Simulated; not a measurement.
# Energy ranking of MgCd₅Te₆ structures

All numbers below come from an electronic-structure code, DFT PBE, scalar-relativistic, plane waves, PAW. Settings: cutoff 420 eV, Γ-centred meshes spaced at most about 0.3 Å⁻¹, and about 0.25 Å⁻¹ or finer for metals (2π included), Gaussian smearing. No spin polarisation.

The zero of energy is the elements' standard structures at the same level; no fitted shifts are applied.

Temperature and zero-point effects are left out. The comparison covers the computed candidates alone. Spin–orbit coupling, which can matter for Te, is left out. Kohn–Sham gaps at this level usually fall short of measured ones. The missing spin–orbit coupling can work the other way here. The reference form of Te is held partly by dispersion forces, which this level lacks.

Invented guesses were relaxed alike, and ends that match in structure were merged. ΔE counts from the first row. Coordination counts Te atoms around Cd and Mg (those within 1.25 times the shortest such distance or 1.15 times the sum of covalent radii). The ends were matched against large subsets of the Crystallography Open Database and the Materials Project, so a missing match doesn't prove that a structure is unreported.

| # | reached from | type and space group | atoms | Å³/atom | coordination | ΔE (meV/atom) | gap on mesh (eV) | in databases |
| --- | --- | --- | --- | --- | --- | --- | --- | --- |
| 1 | Mg and Cd ordered on zinc blende sites | P-4m2 (No. 115) | 12 | 35.9 | Mg 4, Cd 4 | 0 | 0.82 | no match |
| 2 | Mg and Cd ordered on wurtzite sites | P3m1 (No. 156) | 12 | 35.9 | Mg 4, Cd 4 | 3 | 0.80 | no match |
| 3 | Mg and Cd ordered on nickel arsenide sites | P-3m1 (No. 164) | 12 | 28.7 | Mg 6, Cd 6 | 180 | 0.00 | no match |

The lowest: Space group P-4m2 (No. 115), tetragonal, a = 4.674 Å, c = 19.742 Å. Mg has 4 Te at 2.82 Å; around Cd on a site of symmetry 2mm lie 4 Te at 2.86–2.87 Å; around Cd on a second site of symmetry 2mm lie 4 Te at 2.86 Å; around Cd on a site of symmetry -4m2 lie 4 Te at 2.86 Å; around Te on its first site lie 2 Mg at 2.82 Å and 2 Cd at 2.87 Å; 2 more sites not described. Its energy over the elements is −0.532 eV/atom. Whether it is stable depends on the other phases of the system, which aren't compared here. An observed structure of this formula, if there is one, may be missing.

Space group P-4m2 (No. 115). a = 4.674 Å, b = 4.674 Å, c = 19.742 Å, α = 90.00°, β = 90.00°, γ = 90.00°
```
atom  site  symmetry       x       y       z
  Mg    1b      -4m2  0.5000  0.5000  0.0000
  Cd    2e      2mm.  0.0000  0.0000  0.8356
  Cd    2f      2mm.  0.5000  0.5000  0.3322
  Cd    1d      -4m2  0.0000  0.0000  0.5000
  Te    2g      2mm.  0.5000  0.0000  0.0802
  Te    2g      2mm.  0.0000  0.5000  0.2483
  Te    2g      2mm.  0.5000  0.0000  0.4161
```

The second: Space group P3m1 (No. 156), trigonal, a = 4.664 Å, c = 22.891 Å. Around Mg lie 4 Te at 2.83 Å; Cd on its first site is surrounded by 4 Te at 2.86–2.87 Å; Cd on its second site is surrounded by 4 Te at 2.86–2.87 Å; Te on its first site is surrounded by 3 Mg at 2.83 Å and 1 Cd at 2.87 Å; 8 more sites not described. Counting Te atoms around Cd and Mg, the first and the second both have Mg 4, Cd 4. Cells relaxed within their symmetry can be saddle points. Some structure types and database cells were kept out of the candidates from the start, so a known form may be missing.

Tetrahedral coordination is clearly favoured over the nickel arsenide arrangement, as expected for a cadmium-rich telluride with directional sp³ bonding. The 3 meV/atom between the first two rows is too small to settle the stacking: zinc blende and wurtzite share the same first shell and differ only in more distant contacts. Zinc blende in first place does, however, fit the known preference of CdTe. Mg–Te and Cd–Te bonds are nearly equal in length, so Mg can replace Cd with little strain.

The six-coordinate structure is much denser, so pressure should reduce its energy penalty. Its vanishing gap probably reflects broader bands and overlap between Te p-derived valence states and cation s-derived conduction states, whereas both tetrahedral structures keep a gap.

In the lowest structure, Mg fills one cation layer in six along c, making it in effect a short-period MgTe/CdTe superlattice. The ranking doesn't show whether this layering is preferred to a more dispersed or random distribution of Mg on the same sites.
